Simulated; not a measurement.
Theory: DFT PBE, scalar-relativistic, plane waves, PAW. Settings: cutoff 420 eV, Γ-centred meshes spaced at most about 0.3 Å⁻¹, and about 0.25 Å⁻¹ or finer for metals (2π included), Gaussian smearing. No spin polarisation.

Energies over the elements count from the elements' standard structures at the same level, with no fitted energy shifts.

Temperature and zero-point effects are left out. Larger cells and other orderings weren't all tried, so the list isn't exhaustive. These runs have no spin–orbit coupling, which can matter for Sb. Kohn–Sham gaps at this level usually fall short of measured ones. The missing spin–orbit coupling can work the other way here.

A search for Al₂InSb₃ gave 6 distinct relaxed structures. Coordination counts Sb atoms around Al and In (those within 1.25 times the shortest such distance or 1.15 times the sum of covalent radii, 1.27 where that leaves under three; a plus sign parts nearer from farther groups). Cells relaxed within their symmetry can be saddle points.

Question: What is the best candidate for Al₂InSb₃?

Answer: The one with Al and In ordered on zinc blende sites, space group I-4m2 (No. 119), reached from: Al and In ordered on zinc blende sites. It has a = 4.491 Å, c = 19.109 Å, 32.1 Å³/atom, a gap of 0.56 eV on the mesh. Around Al lie 4 Sb at 2.71–2.72 Å; In is surrounded by 4 Sb at 2.84 Å; Sb on a site of symmetry 2mm is surrounded by 2 Al at 2.71 Å and 2 In at 2.84 Å; Sb on a site of symmetry -4m2 has 4 Al at 2.72 Å. Its energy over the elements is −0.148 eV/atom. Whether it is stable depends on the other phases of the system, which aren't compared here. An observed structure of this formula, if there is one, may be missing.

```cif
data_structure
_symmetry_space_group_name_H-M 'I-4m2'
_symmetry_Int_Tables_number 119
_cell_length_a 4.4907
_cell_length_b 4.4907
_cell_length_c 19.1092
_cell_angle_alpha 90.000
_cell_angle_beta 90.000
_cell_angle_gamma 90.000
_cell_volume 385.37
loop_
_atom_site_label
_atom_site_type_symbol
_atom_site_symmetry_multiplicity
_atom_site_Wyckoff_symbol
_atom_site_fract_x
_atom_site_fract_y
_atom_site_fract_z
_atom_site_occupancy
Al1 Al 4 e 0.50000 0.50000 0.16992 1
In1 In 2 a 0.00000 0.00000 0.00000 1
Sb1 Sb 4 f 0.00000 0.50000 0.09090 1
Sb2 Sb 2 d 0.50000 0.00000 0.25000 1
```

Question: How much higher is the Pmm2 structure with 26.4 Å³/atom and coordination Al 2, In 2+2 (reached from: Al/In ordered on a cell of InSb)?

Answer: 0.33 eV/atom. It has no gap on its mesh. It holds Sb–Sb nets (shortest 2.98 Å).

Question: How much higher is the P3m1 structure with 32.1 Å³/atom and coordination Al 4, In 4 (reached from: Al and In ordered on zinc blende sites)?

Answer: 6 meV/atom. Its gap on the mesh is 0.44 eV.
